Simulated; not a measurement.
SrZrN₂ as one 4-atom ordering (R-3m) on the rocksalt lattice, relaxed with r2SCAN. Space group R-3m (No. 166), trigonal; conventional cell a = 3.373 Å, c = 17.750 Å, 14.57 Å³ an atom. Sr has 6 N at 2.63 Å; Zr has 6 N at 2.28 Å; N has 3 Zr at 2.28 Å and 3 Sr at 2.63 Å.

The axes x, y and z are those of this cell:
```
CELL_PARAMETERS angstrom
1.68648 0.97369 5.91670
-1.68648 0.97369 5.91670
0.00000 -1.94738 5.91670
ATOMIC_POSITIONS crystal
Sr 0.00000 0.00000 0.00000
Zr 0.50000 0.50000 0.50000
N 0.23346 0.23346 0.23346
N 0.76654 0.76654 0.76654
```

Unstrained: The r2SCAN gap is indirect, 0.630 eV (Γ to F), below the direct gap of 1.127 eV at F. The HSE06 gap is indirect, 1.172 eV (Γ to F), below the direct gap of 1.732 eV at F. Meshes: r2SCAN 8×8×8, HSE06 6×6×6. Strains are changes of length per length. After each strain the atoms were relaxed again with r2SCAN within the symmetry that the strain leaves, so tilts or polar shifts that break it weren't tested; points keep the names that they have in the unstrained zone. All values are calculated for a non-magnetic cell, which may be hypothetical.

(1) Estimate what isotropic +2.0 % on every length does to the gap.

(2) Estimate what uniaxial +1.5 % along x, other directions held does to the gap.

(3) Apply epitaxial +2.0 % in the xy plane, free normal strain -0.83 %. How far does the gap move, against the unstrained cell?

(4) Order the strained cells by their HSE06 gap, smallest first.
A. epitaxial +2.0 % in the xy plane
B. isotropic +2.0 % on every length
C. uniaxial +1.5 % along x, other directions held

Answers

(1) r2SCAN: the gap goes from 0.630 to 0.699 eV (+0.069 eV); with r2SCAN the top three valence levels at Γ, grouped 2+1 from the top over 211 meV, become 2+1 over 230 meV. HSE06: the gap goes from 1.172 to 1.237 eV (+0.065 eV). The r2SCAN energy rises by 24.8 meV an atom.

(2) r2SCAN: the gap goes from 0.630 to 0.596 eV (-0.034 eV); the F points, equivalent before, split by 54 meV, and the conduction bottom lies at those like (1/2, 1/2, 0); with r2SCAN the top three valence levels at Γ, grouped 2+1 from the top over 211 meV, become 1+1+1 over 217 meV. HSE06: the gap goes from 1.172 to 1.139 eV (-0.033 eV); the F points, equivalent before, split by 55 meV, and the conduction bottom lies at those like (1/2, 1/2, 0). The r2SCAN energy rises by 3.2 meV an atom.

(3) r2SCAN: the gap goes from 0.630 to 0.723 eV (+0.093 eV); with r2SCAN the top three valence levels at Γ, grouped 2+1 from the top over 211 meV, become 2+1 over 104 meV. HSE06: the gap goes from 1.172 to 1.263 eV (+0.091 eV). The r2SCAN energy rises by 13.3 meV an atom.

(4) C (1.14 eV), B (1.24 eV), A (1.26 eV).

The splittings at Γ are without spin-orbit coupling, which regroups them where it is of like size or larger.

Wall-clock times with 4 atoms in the input: r2SCAN single point (4 runs), 9.7 to 28 s each; HSE06 single point (4 runs), 4.3 to 9.1 min each. They ran on 2 threads (processor not recorded). Launch command: `dft run input.yaml --threads 2 --pin off --max-ram 2211MiB --backend cpu --events-out ev --progress --plain --runs-dir out`. Each time covers all that its run computed. The program was a development build.
